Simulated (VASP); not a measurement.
Here is a VASP 6.6.1 calculation.

File INCAR:

```
SYSTEM = Zr3Ge
ALGO = Normal ; EDIFF = 1E-6
EDIFFG = -0.01 ; ENCUT = 600
GGA = PS ; IBRION = 2
ISIF = 3 ; ISMEAR = -1
LASPH = .TRUE. ; LCHARG = .FALSE.
LREAL = .FALSE. ; LWAVE = .FALSE.
NELM = 100 ; NSW = 40
PREC = Accurate ; SIGMA = 0.05
```

Contents of KPOINTS:

```
k-points
0
G
  5 5 5
  0 0 0
```

Contents of POSCAR:

```
Zr3Ge
1.0
    0.0000000000      3.4440200000      3.4440200000
    3.4440200000      0.0000000000      3.4440200000
    3.4440200000      3.4440200000      0.0000000000
Zr Ge
3 1
Direct
    0.2500000000      0.2500000000      0.2500000000
    0.7500000000      0.7500000000      0.7500000000
    0.5000000000      0.5000000000      0.5000000000
    0.0000000000      0.0000000000      0.0000000000
```

Potentials or basis: VASP PAW PBE potentials, release 64 (Zr_sv, Ge_d).

Launch:

```console
$ cat potpaw_PBE.64/Zr_sv/POTCAR potpaw_PBE.64/Ge_d/POTCAR > POTCAR
$ mpirun -np 1 vasp_std > vasp.out
```

Task: What does it give for the band gap on the k mesh?

Result: None (metal or under the smearing width).

Task: What does it give for the relaxed volume?

Result: 19.61 Å³/atom.

Task: Predict the space group after relaxing (to 0.05 Å).

Result: Fm-3m (No. 225).

Task: Predict the relaxed cell.

Result: a = 4.805 Å, b = 4.805 Å, c = 4.805 Å, α = 60.00°, β = 60.00°, γ = 60.00°.

Final structure:
```
Zr Ge
1.0
     0.00000    3.39738    3.39738
     3.39738    0.00000    3.39738
     3.39738    3.39738    0.00000
Zr Ge
3 1
Direct
  0.25000 0.25000 0.25000
  0.75000 0.75000 0.75000
  0.50000 0.50000 0.50000
  0.00000 0.00000 0.00000
```

Caveat: the PAW data sets were made with another functional, which shifts forces and pressure a little.

The PBEsol cell relaxation behind this (4 atoms in its input) took 76 s on one MPI rank of Intel Xeon Platinum 8488C (Sapphire Rapids). The host was shared with other jobs, which can slow a run.
